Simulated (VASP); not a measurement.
# HfN (Pm-3m) in VASP: elastic constants with PBEsol

Aim: the elastic constants of HfN with PBEsol.

All numbers are computed with VASP 6.6.1; they aren't measurements. Logs are shortened: lines on timing, memory, paths and dates and some standing lists are left out, and cuts for length are marked.

## 1. Starting point

Symmetry: Pm-3m, No. 221, cubic system. Conventional cell: a = 2.790 Å, b = 2.790 Å, c = 2.790 Å, α = 90.00°, β = 90.00°, γ = 90.00°. Hf (site symmetry m-3m) is surrounded by 8 N at 2.42 Å. N (site symmetry m-3m) has 8 Hf at 2.42 Å as nearest neighbours.

The cell comes from a database or a generator and needn't be the stable form of this composition.

## 2. Elastic constants, PBEsol

INCAR

```
SYSTEM = HfN
  PREC = Accurate
  ENCUT = 600
  EDIFF = 1E-8
  ISMEAR = 0
  SIGMA = 0.05
  LREAL = .FALSE.
  LASPH = .TRUE.
  NELM = 100
  ALGO = Normal
  ISIF = 3
  LWAVE = .FALSE.
  LCHARG = .FALSE.
  GGA = PS
  NBANDS = 14
  IBRION = 6
  NFREE = 2
  POTIM = 0.015
  NSW = 1
```

KPOINTS

```
regular mesh
0
G
  12 12 12
  0 0 0
```

POSCAR

```
HfN
1.0
    2.7904350122      0.0000000000      0.0000000000
    0.0000000000      2.7904350122      0.0000000000
    0.0000000000      0.0000000000      2.7904350122
Hf N
1 1
Direct
    0.0000000000      0.0000000000      0.0000000000
    0.5000000000      0.5000000000      0.5000000000
```

Potentials or basis: VASP PAW PBE potentials, release 64 (Hf_pv, N).

The run is started by

```bash
> cat potpaw_PBE.64/Hf_pv/POTCAR potpaw_PBE.64/N/POTCAR > POTCAR
> mpirun -np 1 vasp_std > vasp.out
```

OUTCAR:

```text
SYSTEM = HfN
   PREC = Accurate
   ENCUT = 600
   EDIFF = 1E-8
   ISMEAR = 0
   LREAL = .FALSE.
   LASPH = .TRUE.
   NELM = 100
   ISIF = 3
   GGA = PS
   IBRION = 6
   NFREE = 2
   POTIM = 0.015
   NSW = 1

 ion  position               nearest neighbor table
   1  0.000  0.000  0.000-   2 2.42   2 2.42   2 2.42   2 2.42   2 2.42   2 2.42   2 2.42   2 2.42

   2  0.500  0.500  0.500-   1 2.42   1 2.42   1 2.42   1 2.42   1 2.42   1 2.42   1 2.42   1 2.42

  LATTYP: Found a simple cubic cell.
 ALAT       =     2.7904350122

  Lattice vectors:

 A1 = (   2.7904350122,   0.0000000000,   0.0000000000)
 A2 = (   0.0000000000,   2.7904350122,   0.0000000000)
 A3 = (   0.0000000000,   0.0000000000,   2.7904350122)

Analysis of symmetry for initial positions (statically):
=====================================================================
 Subroutine PRICEL returns:
 Original cell was already a primitive cell.

 Routine SETGRP: Setting up the symmetry group for a
 simple cubic supercell.

 Subroutine GETGRP returns: Found 48 space group operations
 (whereof 48 operations were pure point group operations)
 out of a pool of 48 trial point group operations.

The static configuration has the point symmetry O_h .

Analysis of symmetry for dynamics (positions and initial velocities):
=====================================================================
 Subroutine PRICEL returns:
 Original cell was already a primitive cell.

 Routine SETGRP: Setting up the symmetry group for a
 simple cubic supercell.

 Subroutine GETGRP returns: Found 48 space group operations
 (whereof 48 operations were pure point group operations)
 out of a pool of 48 trial point group operations.

The dynamic configuration has the point symmetry O_h .

 Subroutine INISYM returns: Found 48 space group operations
 (whereof 48 operations are pure point group operations),
 and found     1 'primitive' translations

----------------------------------------------------------------------------------------

                                     Primitive cell

  volume of cell :      21.7278

  direct lattice vectors                    reciprocal lattice vectors
     2.790435012  0.000000000  0.000000000     0.358367063  0.000000000  0.000000000
     0.000000000  2.790435012  0.000000000     0.000000000  0.358367063  0.000000000
     0.000000000  0.000000000  2.790435012     0.000000000  0.000000000  0.358367063

  length of vectors
     2.790435012  2.790435012  2.790435012     0.358367063  0.358367063  0.358367063

  position of ions in fractional coordinates (direct lattice)
     0.000000000  0.000000000  0.000000000
     0.500000000  0.500000000  0.500000000

  ion indices of the primitive-cell ions
   primitive index   ion index
                 1           1
                 2           2

----------------------------------------------------------------------------------------

 KPOINTS: regular mesh

Automatic generation of k-mesh.
 Grid dimensions read from file:
 generate k-points for:   12   12   12

 Generating k-lattice:

  Cartesian coordinates                     Fractional coordinates (reciprocal lattice)
     0.029863922  0.000000000  0.000000000     0.083333333  0.000000000  0.000000000
     0.000000000  0.029863922  0.000000000     0.000000000  0.083333333  0.000000000
     0.000000000  0.000000000  0.029863922     0.000000000  0.000000000  0.083333333
[... 115 lines left out ...]
  -------------------------------------------------------------------------------------
  Total       -0.3633627     -0.3633627     -0.3633627      0.0000000     -0.0000000      0.0000000
  in kB      -26.7938506    -26.7938506    -26.7938506      0.0000000     -0.0000000      0.0000000
  external PRESSURE =     -26.7938506 kB  Pullay stress =       0.0000000 kB
[... 89 lines left out ...]
  FREE ENERGIE OF THE ION-ELECTRON SYSTEM (eV)
  ---------------------------------------------------
  free  energy   TOTEN  =       -21.0314701677 eV

  energy  without entropy=      -21.0304694932  energy(sigma->0) =      -21.03096983

[... ionic steps 4 to 14 ...]

--------------------------------------- Ionic step       15  -------------------------------------------

 number of electron      15.0000004 magnetization

------------------------ aborting loop because EDIFF is reached ----------------------------------------
[... 67 lines left out ...]
--------------------------------------- Ionic step       17  -------------------------------------------

 number of electron      15.0000003 magnetization

 Free energy of the ion-electron system (eV)
  ---------------------------------------------------
  ext. energy  EPLUGINS =         0.00000000
  ---------------------------------------------------
  free energy    TOTEN  =       -21.03372200 eV

  energy without entropy =      -21.03228727  energy(sigma->0) =      -21.03300464

 E-fermi :   7.5785     XC(G=0): -13.2918

 val. band max:        7.5762267222   @ k =   0.5000   0.2500   0.0833
 cond. band min:       7.6256293909   @ k =   0.0833   0.4167   0.2500
 fundamental gap:      0.0494026687
 Fermi energy:         7.5785404592

 k-point     1 :       0.0000    0.0000    0.0000
  band No.  band energies     occupation
      1     -22.3809      2.00000
      2     -22.3809      2.00000
      3     -22.3808      2.00000
      4      -8.7288      2.00000
      5       5.0131      2.00000
      6       5.0207      2.00000
      7       6.5251      2.00000
      8       6.5251      2.00000
      9       6.5350      2.00000
     10      11.3980      0.00000
     11      14.1963      0.00000
     12      14.1975      0.00000
     13      14.1975      0.00000
     14      20.7823      0.00000
[... 377 lines left out ...]
      1     -23.5847      2.00000
      2     -23.2934      2.00000
      3     -22.1442      2.00000
      4      -6.6031      2.00000
      5       2.1277      2.00000
      6       3.7177      2.00000
      7       6.1865      2.00000
      8       7.2563      2.00000
      9      11.2897      0.00000
     10      11.3210      0.00000
     11      12.5218      0.00000
     12      14.2508      0.00000
     13      18.1634      0.00000
     14      20.7905      0.00000

 [... further k-points ...]

------------------------ aborting loop because EDIFF is reached ----------------------------------------

  FORCE on cell =-STRESS in cart. coord.  units (eV):
  Direction    XX          YY          ZZ          XY          YZ          ZX
  --------------------------------------------------------------------------------------
  -------------------------------------------------------------------------------------
  Total       -0.3621972     -0.3593843     -0.3593843      0.0000000      0.0000000      0.0000000
  in kB      -26.7079098    -26.5004921    -26.5004921      0.0000000      0.0000000      0.0000000
  external PRESSURE =     -26.5696313 kB  Pullay stress =       0.0000000 kB
[... 17 lines left out ...]
  FREE ENERGIE OF THE ION-ELECTRON SYSTEM (eV)
  ---------------------------------------------------
  free  energy   TOTEN  =       -21.0337220008 eV

  energy  without entropy=      -21.0322872695  energy(sigma->0) =      -21.03300464

 INTERNAL STRAIN TENSORS FROM STRAINED CELLS
 ============================================

 INTERNAL STRAIN TENSOR FOR ION    1 for displacements in x,y,z  (eV/Angst):
          X           Y           Z          XY          YZ          ZX
  --------------------------------------------------------------------------------
  x     0.00000     0.00000     0.00000     0.00000     0.00000    -0.00000
  y     0.00000     0.00000     0.00000    -0.00000     0.00000     0.00000
  z     0.00000     0.00000     0.00000     0.00000     0.00000     0.00000

 INTERNAL STRAIN TENSORS FROM DISPLACED ATOMS
 ============================================

 INTERNAL STRAIN TENSOR FOR ION    1 for displacements in x,y,z  (eV/Angst):
          X           Y           Z          XY          YZ          ZX
  --------------------------------------------------------------------------------
  x     0.00000     0.00000     0.00000     0.00000     0.00000     0.00000
  y     0.00000     0.00000     0.00000     0.00000     0.00000     0.00000
  z     0.00000     0.00000     0.00000     0.00000     0.00000     0.00000

 INTERNAL STRAIN TENSOR FOR ION    2 for displacements in x,y,z  (eV/Angst):
          X           Y           Z          XY          YZ          ZX
  --------------------------------------------------------------------------------
  x     0.00000     0.00000     0.00000     0.00000     0.00000     0.00000
  y     0.00000     0.00000     0.00000     0.00000     0.00000     0.00000
  z     0.00000     0.00000     0.00000     0.00000     0.00000     0.00000

 Eigenvectors and eigenvalues of the dynamical matrix
 ----------------------------------------------------

   1 f  =    8.085499 THz    50.802685 2PiTHz  269.703200 cm-1    33.438920 meV
             X         Y         Z           dx          dy          dz
      0.000000  0.000000  0.000000    -0.269662   -0.000000    0.000000
      1.395218  1.395218  1.395218     0.962955   -0.000000    0.000000
[... 21 lines left out ...]
   6 f/i=    0.000287 THz     0.001802 2PiTHz    0.009568 cm-1     0.001186 meV
             X         Y         Z           dx          dy          dz
      0.000000  0.000000  0.000000     0.005323    0.044307   -0.961921
      1.395218  1.395218  1.395218     0.001491    0.012408   -0.269372

--------------------------------------------------------------------------------------------------------

 ELASTIC MODULI CONTR FROM IONIC RELAXATION (kBar)
 Direction    XX          YY          ZZ          XY          YZ          ZX
 --------------------------------------------------------------------------------
 XX           0.0000      0.0000      0.0000      0.0000      0.0000      0.0000
 YY           0.0000      0.0000      0.0000      0.0000      0.0000      0.0000
 ZZ           0.0000      0.0000      0.0000      0.0000      0.0000      0.0000
 XY           0.0000      0.0000      0.0000      0.0000      0.0000      0.0000
 YZ           0.0000      0.0000      0.0000      0.0000      0.0000      0.0000
 ZX           0.0000      0.0000      0.0000      0.0000      0.0000      0.0000
 --------------------------------------------------------------------------------

 TOTAL ELASTIC MODULI (kBar)
 Direction    XX          YY          ZZ          XY          YZ          ZX
 --------------------------------------------------------------------------------
 XX        5395.7491   1073.3682   1073.3682      0.0000     -0.0000     -0.0000
 YY        1073.3682   5395.7491   1073.3682      0.0000      0.0000      0.0000
 ZZ        1073.3682   1073.3682   5395.7491     -0.0000      0.0000     -0.0000
 XY           0.0000      0.0000     -0.0000    385.7422      0.0000      0.0000
 YZ          -0.0000      0.0000      0.0000      0.0000    385.7422      0.0000
 ZX          -0.0000      0.0000     -0.0000      0.0000      0.0000    385.7422
 --------------------------------------------------------------------------------
```

It took 5.2 min on 1 thread of Intel Xeon 6975P-C (Granite Rapids), shared host; peak memory 0.43 GiB.

What came out:

```yaml
Elastic_constants_C11_C12_C44: 537, 105, 39 GPa
Voigt_bulk_modulus: 249 GPa
Highest_phonon_frequency_at_Γ_LO-TO_splitting_left_out: 270 cm⁻¹
```

Phonon frequencies in cm⁻¹ (negative: imaginary):
| q point | frequencies |
| --- | --- |
| (0.000, 0.000, 0.000) | 0 0 0 270 270 270 |

Elastic tensor in Voigt notation (GPa, in the Cartesian axes of the cell as first typed):
```
537 105 105   0   0   0
105 537 105   0   0   0
105 105 537   0   0   0
  0   0   0  39   0   0
  0   0   0   0  39   0
  0   0   0   0   0  39
```

Clamped-ion elastic tensor (GPa):
```
537 105 105   0   0   0
105 537 105   0   0   0
105 105 537   0   0   0
  0   0   0  39   0   0
  0   0   0   0  39   0
  0   0   0   0   0  39
```

Pressure term: the cell is under a tension of 2.7 GPa (a pressure of −2.7 GPa), the mean of the first three numbers on the first "in kB" line of OUTCAR. With IBRION = 6, VASP's tables follow a convention in which the nine constants of the upper-left block (C11, C12, …, C33) lack the cell's pressure, while stability, moduli and sound speeds follow from the slopes of stress against strain, which include it. So 2.7 GPa was taken from those nine, and the others, such as C44, are unchanged. That makes C11 537 GPa in place of 540, and the Voigt bulk modulus 249 GPa in place of 251. The table in the OUTCAR excerpt is as VASP printed it.

Caveat: the cell is under stress, which shifts elastic constants; the PAW data sets were made with another functional, which shifts forces and pressure a little.
